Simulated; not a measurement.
A crystal relaxed with r2SCAN in a plane-wave code has space group I-42m (No. 121) and a = 4.844 Å, c = 9.614 Å.

```tsv
atom	site	x	y	z
Al	2a	0.0000	0.0000	0.0000
Xx	8i	0.2264	0.2264	0.1148
In	4d	0.0000	0.5000	0.2500
In	2b	0.5000	0.5000	0.0000
```

The r2SCAN gap is direct at Γ: 0.80 eV. HSE06 gives a direct gap of 1.48 eV at Γ. PBE gives a direct gap of 0.48 eV at Γ. Meshes: r2SCAN 8×8×8, HSE06 4×4×4, PBE 8×8×8. r2SCAN's ε∞ is 6.9 along x and y, 6.7 along z.

Problem. Which element is Xx?
A. Sb
B. N
C. Bi
D. As

Solution. B. Xx is N: AlIn3N4 as one 8-atom ordering (I-42m) on the zincblende lattice. Al has 4 N at 1.90 Å; N has 1 Al at 1.90 Å and 3 In at 2.16–2.18 Å; In has 4 N at 2.16 Å; In has 4 N at 2.18 Å.

Values at 0 K without nuclear motion; spin polarisation is off, and the phase may be a hypothetical one.

Spin-orbit coupling is left out, which matters wherever the heavy atoms make up the band edges.

The meshes of the hybrids are coarse, so their gaps aren't converged to the digits shown.

For a response run the program warns that the ground state's bands aren't all converged, so ε∞ carries an extra error.

Cost: 7 timed runs behind this (inputs of 8 atoms) took 19 s to 2 min of wall time each (median 51 s), on 2 threads of AMD EPYC 7R13 (Zen 3), plus one NVIDIA H100 GPU for 3 of the runs. The hosts were shared with other jobs. The program was a development build.
